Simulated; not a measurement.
# BAsO4 — XPS core lines

Cell: an entry of the Crystallography Open Database (COD), its atoms then relaxed with PBE in this cell, repeated to a supercell; a hole's nearest image is 6.3 Å away.

Space group I-4 (No. 82); a = 4.4580, c = 6.7960 Å.

| site | Wyckoff | site symmetry | x | y | z |
| --- | --- | --- | --- | --- | --- |
| B1 | 2d | -4.. | 0.5000 | 0.0000 | 0.2500 |
| As5 | 2a | -4.. | 0.0000 | 0.0000 | 0.0000 |
| O9 | 8g | 1 | 0.7219 | 0.1676 | 0.1329 |

One atom of each set is listed; the run and its k-mesh use a cell of 24 atoms with edges of 6.80, 6.30, 9.27 Å.

All values are calculated (DFT, PBE, plane waves and PAW, scalar-relativistic, 420 eV cutoff, Γ-centred 4×4×4 k-points, fixed occupations), not measured.

Each value is a total-energy difference between the cell with one core hole and the ground state (ΔSCF), counted from the top of the valence band. The cell with the hole is spin-polarised, as the shell with the hole is left with one unpaired spin. The periodic images are corrected with the calculated ε∞ = 3.08, 3.08, 3.17.

**Question.** What binding energies does the calculation give for B 1s, As 3d, O 1s?

**Answer.** 

| line | atom | first shell | E_B (eV) | j = l + ½ / j = l − ½ (eV) |
| --- | --- | --- | --- | --- |
| B 1s | 1 | 4 O at 1.47 Å | 188.9 | – |
| As 3d | 5 | 4 O at 1.71 Å | 42.7 | 42.4 / 43.1 |
| O 1s | 9 | 1 B at 1.47 Å, 1 As at 1.71 Å, angle 124° | 528.4 | – |

For p, d and f shells E_B is the weighted mean of the two lines, whose splitting comes from the free atom's Dirac orbitals.

The program doubts some values: the potential far from the hole hasn't levelled off. Absolute PBE values can be off by an eV or more. Multiplets, satellites and widths aren't calculated.

The run behind this (24 atoms in its input) took 5.8 min on one thread of Intel Xeon 6975P-C (Granite Rapids), with a peak memory of 1.6 GiB. Launch command: `dft run input.yaml --threads 1 --pin off --max-ram 3072MiB --backend cpu --events-out ev --progress --plain --runs-dir out`. The host was shared with other jobs. The program was a development build.
